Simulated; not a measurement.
Theory: DFT PBE, scalar-relativistic, plane waves, PAW. All cells share a 420 eV cutoff and Γ-centred k meshes spaced at most about 0.3 Å⁻¹ (about 0.25 or finer for metals, 2π included). No spin polarisation in the final relaxations.

Temperature and zero-point effects are left out.

Two forms of GeS2 were relaxed alike.

A.

```yaml
crystal:
  lattice:
    - [4.00963, 0.00000, 0.00000]
    - [0.00000, 4.00963, 0.00000]
    - [0.00000, 0.00000, 3.83043]
  atoms:
    - { symbol: Ge, position: [0.50000, 0.50000, 0.50000] }
    - { symbol: S, position: [0.00000, 0.50000, 0.00000] }
    - { symbol: S, position: [0.50000, 0.00000, 0.00000] }
```

B.

```yaml
crystal:
  lattice:
    - [-1.84571, 1.84571, 5.27868]
    - [1.84571, -1.84571, 5.27868]
    - [1.84571, 1.84571, -5.27868]
  atoms:
    - { symbol: Ge, position: [0.00000, 0.00000, 0.00000] }
    - { symbol: S, position: [0.39911, 0.39911, 0.00000] }
    - { symbol: S, position: [0.60089, 0.60089, 0.00000] }
```

Problem. Which form is favoured at zero pressure, and by what margin per atom?

Solution. B is lower, by 198 meV/atom. A has space group P4/mmm (No. 123), 20.5 Å³/atom and no gap on its mesh; B has space group I4/mmm (No. 139), 24.0 Å³/atom and a gap of 0.49 eV. Counting S atoms around Ge (those within 1.25 times the shortest such distance or 1.15 times the sum of covalent radii; the shortest distance is added where it is long for a bond), A and B both have Ge 8 from 2.8 Å. B holds S–S pairs (shortest 2.13 Å); in A the shortest S–S distance is 2.84 Å. Even the lower one lies +0.14 eV/atom against the reference forms of the elements (uncorrected), so neither is stable at this level. Both come from invented guesses. A third cell relaxed alike, in P4mm, lies 21 meV/atom below the lower of the two. The part of the Crystallography Open Database at hand lists GeS2 in space groups No. 14, 43, 122; no cell shown has one of them.

No dispersion correction is applied, so the spacing and binding between layers, chains or molecules are poorly described (I4/mmm), and this can change margins and order among such cells. Kohn–Sham gaps at this level usually fall short of measured ones. Cells relaxed within their symmetry can be saddle points.

Timing: 3 of the runs behind this (PBE cell relaxation; inputs of 3 atoms) took 32 s to 1.8 min of wall time each, on one thread of Intel Xeon 6975P-C (Granite Rapids). Launch command: `dft run input.yaml --threads 1 --pin off --max-ram 2560MiB --backend cpu --events-out ev --progress --plain --runs-dir out`. The hosts were shared, and the program was a development build.
